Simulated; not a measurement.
# Equation of state of manganese, bcc

Theory: DFT, revPBE, plane waves (420 eV) with PAW, scalar-relativistic. The PAW files were generated under PBE, with cores re-solved for the functional.

The cell is scaled uniformly from the relaxed one, with fractional coordinates and shape fixed. Energies are extrapolated to zero smearing, pressures are those at the given smearing. Magnetic state: ferromagnetic.

```
V (Å³/atom)  E − E₀ (meV/atom)  P (GPa)  sphere moment (μB)
      9.765              147.7    40.04                0.43
     10.209               61.0    23.54                0.59
     10.652               14.6    10.60                0.74
     11.096                0.2     0.53                0.89
     11.540               11.0    -7.69                1.00
     11.984               42.2   -14.39                1.08
     12.428               90.6   -19.93                1.13
```

**Question.** Fit a third-order Birch-Murnaghan equation.

**Answer.** V₀ = 11.11 Å³/atom, B₀ = 228 GPa, B₀′ = 4.5.

Time and hardware: 7 timed runs behind this (revPBE equation of state) took 2.8 to 4.6 s of wall time each (median 3.2 s), on 2 threads (processor not recorded). The program was a development build.
